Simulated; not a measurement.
**Stability checks on a candidate for CrSi₄Mo**

It was reached by relaxing an invented guess, and it needn't be the stable form of this composition.

Theory: DFT PBE, scalar-relativistic, plane waves, PAW. Plane waves to 420 eV, a 10×10×8 mesh through Γ for the 6-atom cell and 0.10 eV Gaussian smearing; no spin polarisation.

Space group Cmmm (No. 65). a = 4.470 Å, b = 7.721 Å, c = 4.462 Å, α = 90.00°, β = 90.00°, γ = 90.00°
```tsv
atom	site	symmetry	x	y	z
Cr	2a	mmm	0.0000	0.0000	0.0000
Si	4i	m2m	0.5000	0.1665	0.0000
Si	4j	m2m	0.5000	0.6623	0.5000
Mo	2c	mmm	0.5000	0.0000	0.5000
```

Energies over the elements count from the elements' standard structures at the same level, with no fitted energy shifts.

Q: These tests were run: energy against the elements; phonons on a 2×2×2 q mesh. What do they show?

A:

```tsv
test	result
energy against the elements	−0.40 eV/atom
phonons on a 2×2×2 q mesh	no imaginary mode on the mesh
```

It fails none of these tests. Other phases of the system weren't compared here, so this isn't yet thermodynamic stability.

Trial moments died out on the coarse mesh, so the last step has no spin; another magnetic start might hold. The run for the phonons used a 10×10×8 k mesh and Fermi–Dirac smearing of 0.15 eV. Another cell of CrSi4Mo relaxed alike, in P4/mmm, lies 13 meV/atom lower, so this cell isn't the stable form at this level.

Wall-clock times, where recorded: PBE single point (6 atoms), 17 s; PBE cell relaxation (3 runs, 6 atoms), 53 to 76 s each; PBE phonon run, 44 min. They ran on one thread of Intel Xeon at 2.7 GHz. Launch command: `dft run input.yaml --threads 1 --pin off --max-ram 2560MiB --backend cpu --events-out ev --progress --plain --runs-dir out`. Each time covers all that its run computed. The hosts were shared with other jobs. The program was a development build.
